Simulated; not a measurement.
All numbers below come from an electronic-structure code, DFT PBE, scalar-relativistic, plane waves, PAW. Several structures of ZrTi3O8 were relaxed, and the powder pattern of one of them was computed from 10° to 70° in 2θ (λ = 1.5406 Å; lines under 1 % are left out).

Cu Kα1 powder pattern (kinematic, no thermal factors).
| 2θ (°) | relative intensity |
| --- | --- |
| 17.84 | 4 |
| 22.94 | 6 |
| 24.64 | 83 |
| 24.66 | 100 |
| 26.90 | 4 |
| 29.20 | 3 |
| 29.22 | 3 |
| 32.66 | 2 |
| 32.67 | 1 |
| 33.92 | 3 |
| 33.94 | 2 |
| 35.62 | 12 |
| 35.65 | 8 |
| 36.13 | 34 |
| 37.44 | 6 |
| 37.46 | 11 |
| 37.49 | 5 |
| 43.21 | 2 |
| 43.25 | 3 |
| 46.87 | 49 |
| 47.80 | 1 |
| 49.49 | 2 |
| 50.55 | 1 |
| 51.63 | 15 |
| 51.67 | 17 |
| 53.65 | 12 |
| 53.66 | 10 |
| 53.66 | 7 |
| 53.68 | 8 |
| 54.89 | 2 |
| 57.22 | 2 |
| 57.27 | 1 |
| 60.21 | 2 |
| 60.22 | 1 |
| 60.24 | 3 |
| 60.28 | 2 |
| 60.54 | 13 |
| 60.60 | 12 |
| 65.81 | 4 |
| 65.85 | 7 |
| 65.90 | 3 |
| 68.44 | 6 |
| 68.46 | 6 |

Question: Which structure gives it?
A.

```
Zr Ti O
1.0
     3.45201    0.00000    0.00000
     0.00000    3.45201    0.00000
     0.00000    0.00000   10.60038
Zr Ti O
1 3 8
Cartesian
  1.7260 1.7260 0.0000
  0.0000 0.0000 7.9040
  0.0000 0.0000 2.6964
  1.7260 1.7260 5.3002
  0.0000 1.7260 8.7588
  0.0000 1.7260 3.5395
  0.0000 1.7260 0.9998
  0.0000 1.7260 6.1364
  1.7260 0.0000 9.6005
  1.7260 0.0000 4.4640
  1.7260 0.0000 1.8415
  1.7260 0.0000 7.0609
```

B.

```
Zr Ti O
1.0
     2.73876   -2.73947    0.00000
     2.73876    2.73947    0.00000
    -0.01360    0.00000    9.93651
Zr Ti O
1 3 8
Cartesian
  2.7388 0.6972 0.0000
  1.2735 -0.7616 7.3104
  4.1904 -0.7616 2.6261
  2.7320 -1.9893 4.9683
  2.7350 0.7018 7.7288
  2.7392 -2.0458 2.9903
  4.1092 -0.6703 0.6133
  1.3528 -0.6861 5.3458
  1.3547 -0.6703 9.3232
  4.1112 -0.6861 4.5907
  2.7289 0.7018 2.2077
  2.7247 -2.0458 6.9463
```

C.

```
Zr Ti O
1.0
     4.90936    0.00000    0.00000
     0.00000    4.90936    0.00000
     0.00000    0.00000    4.90936
Zr Ti O
1 3 8
Direct
  0.50000 0.50000 0.50000
  0.00000 0.00000 0.50000
  0.50000 0.00000 0.00000
  0.00000 0.50000 0.00000
  0.24514 0.24514 0.75486
  0.75486 0.24514 0.24514
  0.24514 0.75486 0.24514
  0.75486 0.75486 0.75486
  0.75486 0.75486 0.24514
  0.24514 0.75486 0.75486
  0.75486 0.24514 0.75486
  0.24514 0.24514 0.24514
```

Answer: B. Its strongest line, at 2θ = 24.66°, has d = λ/(2 sin θ) = 3.608 Å and is the (1 1 1) reflection of the conventional C2 cell with a = 5.478 Å, b = 5.479 Å, c = 9.937 Å, β = 90.1°. The others have their strongest lines at 30.9° (A); 31.5° (C).

The cells needn't be stable.
